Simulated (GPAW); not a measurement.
Runs of GPAW 26.7.0 on As. The structure is hexagonal, space group P6/mmm (No. 191). The conventional cell has a = 4.566 Å, b = 4.566 Å, c = 2.834 Å, α = 90.00°, β = 90.00°, γ = 120.00°. As (site symmetry -6m2) is surrounded by 5 As at 2.64 to 2.83 Å. The cell was built by a generator and needn't be a form met in nature.

| level | gap on the mesh (eV) | pressure (GPa) | relaxed volume (Å³/atom) |
| --- | --- | --- | --- |
| revPBE | none | 0.0 | (b) |
| revPBE+D3(op) | none | 0.0 | 24.10 |
| revPBE+D3 | none | 0.0 | 24.83 |
| revPBE+D4 | none | 0.0 | (a) |
| revPBE+D3(BJ)+ATM | none | 0.0 | 23.93 |

Alike in all rows: task relaxation of cell and atoms; potentials or basis the program's PAW data sets (release 1.2.1) made for this functional, pw; no spin polarisation; cell relaxed; k mesh 6 × 6 × 8; cutoff (eV) 600; smearing fermi-dirac 0.05 eV.

**Question.** Fill in the values left out.

**Answer.** (a) 23.95; (b) 25.82.

Caveats: the real-space grid changes only in steps as the cell moves; pairwise dispersion overbinds metals, which lowers pressure and volume (some runs).

A k mesh can miss the band edges, and the runs leave out spin-orbit coupling on As.

A gap of «none» marks a metal or a gap under the smearing width.

Runs at the PBE level aren't shown here.

Cost: 5 timed runs behind this (inputs of 2 atoms) took 87 s to 1.8 min of wall time each (median 1.7 min), on one thread of Arm Neoverse V2. Among them: revPBE+D3 cell relaxation, 87 s; revPBE cell relaxation, 99 s; revPBE+D4 cell relaxation, 1.8 min. Each time covers all that its run computed. The hosts were shared with other jobs.
